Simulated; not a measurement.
**Electron–phonon coupling and T_c of Ac (computed with an electronic-structure code)**

Space group Fm-3m (No. 225), 1 atom in the cell of the first input below: a = 4.004 Å, b = 4.004 Å, c = 4.004 Å, α = 60.00°, β = 60.00°, γ = 60.00°.

The cell was built from a prototype of a structure type listed for this element, relaxed without spin–orbit coupling to zero pressure (pressure 0.0 GPa with this functional, without spin–orbit coupling). Functional: PBE.

Input:

```yaml
crystal:
  lattice:
    - [0.0, 2.8315591799, 2.8315591799]
    - [2.8315591799, 0.0, 2.8315591799]
    - [2.8315591799, 2.8315591799, 0.0]
  atoms:
    - { symbol: Ac, position: [0.0, 0.0, 0.0] }
basis:
  ecutwfc: 600
  ecutrho_ratio: 5
kpoints:
  mp_grid: { grid: [12, 12, 12] }
hamiltonian:
  xc: pbe
scf:
  occupations: { method: methfessel_paxton, width: 0.2 }
output: {}
phonons:
  supercell: [3, 3, 3]
  qpath:
    path:
      - [[0.0, 0.0, 0.0], [0.5, 0.0, 0.5], [0.625, 0.25, 0.625]]
      - [[0.375, 0.375, 0.75], [0.0, 0.0, 0.0], [0.5, 0.5, 0.5], [0.5, 0.25, 0.75], [0.5, 0.0, 0.5]]
    npoints: 6
  electrical_resistivity: { mesh: [24, 24, 24], temperatures: [50, 100, 200, 300, 500] }
  superconductivity: { mesh: [24, 24, 24], eliashberg_equations: false }
  masses: [{ species: Ac, mass: 227.0 }]
```

```bash
dft run input.yaml --threads 8 --pin off --max-ram 15360MiB --backend cpu --events-out ev --progress --plain --runs-dir out
```

Time: 3.7 min on 8 threads of Intel(R) Xeon(R) Platinum 8488C (Sapphire Rapids), with other jobs on the host, peak memory 12 GiB.

On the finest mesh λ = 1.2205, ω_log = 5.542 meV, N(E_F) = 1.120 states per eV, spin and cell. λ by mesh: 24×24×24 1.221, 12×12×12 1.289, 6×6×6 0.939. ω_log by mesh: 5.54, 5.58, 5.82 meV.

Task: What T_c does McMillan's formula in the Allen–Dynes form give for μ* = 0.10?

Result: T_c = (ω_log/1.2) exp[−1.04(1+λ)/(λ − μ*(1+0.62λ))] = (64.31 K/1.2) × exp(−2.3093/1.0448) = 5.88 K. λ still moved by 6 % between the two finest meshes, so T_c isn't settled to the digits shown. By mesh, finest first, the same formula gives 5.88, 6.31, 4.25 K.

```
  μ*  McMillan (K)  Allen–Dynes with strong-coupling factors (K)
0.08          6.32                                          6.86
0.10          5.88                                          6.34
0.12          5.44                                          5.83
0.13          5.23                                          5.59
0.14          5.01                                          5.35
0.16          4.59                                          4.87
0.20          3.76                                          3.96
```

Caveats: no spin-orbit coupling, which matters for these elements; small supercell, couplings not converged in it; with so small a supercell and a typed μ*, T_c can miss a measured one by a factor of two or more; λ is not converged in the mesh, and T_c depends on it steeply.

The calculation places fcc actinium in the strong-coupling regime, with λ = 1.2205 but a T_c of only a few kelvin, because the phonon energy scale is very low. The heavy nucleus lowers ω_log, and with it the prefactor of T_c, but does not by itself raise λ, since the mass cancels against the squared frequencies at fixed force constants. The large coupling therefore probably reflects soft interatomic forces together with 6d character at the Fermi level, as expected for a group 3 metal whose 5f shell is essentially empty. Lanthanum, its lighter homologue, is a superconductor with a similar valence configuration, so the result is chemically plausible.

The coarsest mesh has the highest ω_log yet the lowest T_c, so the spread between meshes follows the coupling rather than the frequency scale. T_c stays finite over the whole range of μ* considered, but the formula assumes phonon-mediated pairing, so this does not test the mechanism. Pairing that competes with spin fluctuations is not tested.
